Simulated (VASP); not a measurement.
# Al: self-consistent run

Al, I4/mmm (no. 139), 1 atom in the cell. AM05; PAW potentials Al (PBE set).

What the run is for: stress.

## Input

INCAR:
```
  ALGO = Normal
  EDIFF = 1E-8
  ENCUT = 620
  GGA = AM
  GGA_COMPAT = False
  ISIF = 2
  ISMEAR = 0
  LASPH = True
  LCHARG = False
  LREAL = False
  LWAVE = False
  NBANDS = 20
  NELM = 120
  PREC = Accurate
  SIGMA = 0.04
```

KPOINTS:
```
Automatic mesh
0
Gamma
  22 22 22
  0 0 0
```

POSCAR:
```
Al
1.0
    0.0000000000      2.0248050000      2.0045569500
    2.0248050000      0.0000000000      2.0045569500
    2.0248050000      2.0248050000      0.0000000000
Al
1
Direct
    0.0000000000      0.0000000000      0.0000000000
```

Commands:
```
cat potpaw_PBE.64/Al/POTCAR > POTCAR
mpirun -np 1 vasp_std > vasp.out
```

## Result

- Pressure (GPa): -1.72
- Gap on the mesh (eV): 0.000
- Fermi level (eV): 7.978

VASP 6.6.1 took 160 s on 1 core (AMD EPYC 9R45 (Zen 5)), a shared host.
